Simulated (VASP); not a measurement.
The system is Lu2Se3.

```
CELL_PARAMETERS angstrom
4.05058 0.00000 0.00000
-2.02529 3.50791 0.00000
0.00000 0.00000 10.60520
ATOMIC_POSITIONS crystal
Lu 0.66667 0.33333 0.17519
Lu 0.33333 0.66667 0.82481
Se 0.66667 0.33333 0.69599
Se 0.33333 0.66667 0.30401
Se 0.00000 0.00000 0.00000
```

The cell was built by a generator and needn't be a form met in nature.

Base run:

* Program: VASP 6.6.1
* Functional: RPBE
* Potentials or basis: VASP PAW PBE potentials, release 64 (Lu, Se)
* Cutoff: 520 eV
* k mesh: 6 × 6 × 3
* Occupations: fermi-dirac, width 0.05 eV
* Spin: no spin polarisation

Its results: band gap on the k mesh 2.01 eV, indirect (least direct gap 2.65 eV); pressure 2.0 GPa; largest force 0.204 eV/Å.

**Question.** The run is repeated on the same cell with these changes: functional from RPBE to PW91. What comes out?

**Answer.** Band gap on the k mesh 1.92 eV, indirect (least direct gap 2.55 eV); pressure 0.2 GPa; largest force 0.024 eV/Å.

PW91 binds more tightly than RPBE, so the same cell stands under less pressure.

Caveats: the PAW data sets were made with another functional, which shifts forces and pressure a little; spin-orbit coupling is left out, which moves the levels of the heavy elements; this functional lacks dispersion, which binds the layers, so the pressure and a relaxed spacing across them are unreliable.

Not every run made on this cell is shown here.

Wall times with 5 atoms in the input: PW91 band structure, 9.3 min; RPBE band structure, 9.7 min. They ran on one MPI rank of Intel Xeon Platinum 8488C (Sapphire Rapids). Launch command: `mpirun -np 1 vasp_std > vasp.out`. Each time covers all that its run computed. The hosts were shared with other jobs, which can slow a run.
